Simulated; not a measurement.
Level of theory: DFT PBE, scalar-relativistic, plane waves, PAW. All cells share a 420 eV cutoff and Γ-centred k meshes spaced at most about 0.3 Å⁻¹ (about 0.25 or finer for metals, 2π included). No spin polarisation.

All energies are static (0 K, no zero-point motion).

Two forms of TiSi4Ni3 were relaxed alike.

A.

```yaml
crystal:
  lattice:
    - [3.20577, 1.85085, 2.82578]
    - [-3.20577, 1.85085, 2.82578]
    - [0.00000, -3.70170, 2.82578]
  atoms:
    - { symbol: Ti, position: [0.36150, 0.36150, 0.36150] }
    - { symbol: Si, position: [0.33209, 0.85798, 0.15254] }
    - { symbol: Si, position: [0.15254, 0.33209, 0.85798] }
    - { symbol: Si, position: [0.85798, 0.15254, 0.33209] }
    - { symbol: Si, position: [0.65875, 0.65875, 0.65875] }
    - { symbol: Ni, position: [0.64977, 0.12903, 0.85833] }
    - { symbol: Ni, position: [0.85833, 0.64977, 0.12903] }
    - { symbol: Ni, position: [0.12903, 0.85833, 0.64977] }
```

B.

```yaml
crystal:
  lattice:
    - [4.48122, 0.00000, 0.00000]
    - [0.00000, 4.48122, 0.00000]
    - [0.00000, 0.00000, 5.01037]
  atoms:
    - { symbol: Ti, position: [0.50000, 0.50000, 0.61605] }
    - { symbol: Si, position: [0.00000, 0.00000, 0.18653] }
    - { symbol: Si, position: [0.50000, 0.50000, 0.11156] }
    - { symbol: Si, position: [0.50000, 0.00000, 0.86326] }
    - { symbol: Si, position: [0.00000, 0.50000, 0.86326] }
    - { symbol: Ni, position: [0.00000, 0.00000, 0.67512] }
    - { symbol: Ni, position: [0.50000, 0.00000, 0.34211] }
    - { symbol: Ni, position: [0.00000, 0.50000, 0.34211] }
```

Problem. Which is lower in energy, and by how much?

Solution. They are level within the accuracy (3 meV/atom apart, with B the lower in these runs). A has space group R3 (No. 146), 12.6 Å³/atom and no gap on its mesh; B has space group P4mm (No. 99), 12.6 Å³/atom and no gap. Counting Si atoms around Ni and Ti (those within 1.25 times the shortest such distance or 1.15 times the sum of covalent radii, 1.27 where that leaves under three), A has Ti 7, Ni 7 and B has Ti 6, Ni 6. In A, Ti is surrounded by 7 Si at 2.46–2.60 Å and 6 Ni at 2.87 Å; around Si on a site of symmetry 1 lie 5 Ni at 2.34–2.59 Å, 2 Ti at 2.46–2.60 Å, 2 Si at 2.66 Å and 4 Si at 2.86–3.04 Å; around Ni lie 7 Si at 2.34–2.59 Å, 2 Ni at 2.67 Å, 2 Ti at 2.87 Å and 2 Ni at 3.02 Å; 1 more site not described. In B, around Ti lie 6 Si at 2.48–2.56 Å, 4 Ni at 2.63 Å and 4 Ni at 3.18 Å; Si on a site of symmetry 4mm has 6 Ni at 2.37–2.56 Å and 4 Si at 2.76 Å; Ni on a site of symmetry 4mm is surrounded by 6 Si at 2.43–2.56 Å, 4 Ni at 2.79 Å and 4 Ti at 3.18 Å; 3 more sites not described. Both come from invented guesses. The lowest form computed isn't among them: it has space group Pm (No. 6), 12.8 Å³/atom and lies 12 meV/atom below the best shown.

The k mesh leaves some 4 meV/atom of noise in the energy of each metallic cell. Cells relaxed within their symmetry can be saddle points. Some candidate types were left out of the draw beforehand, so a known form may be missing.
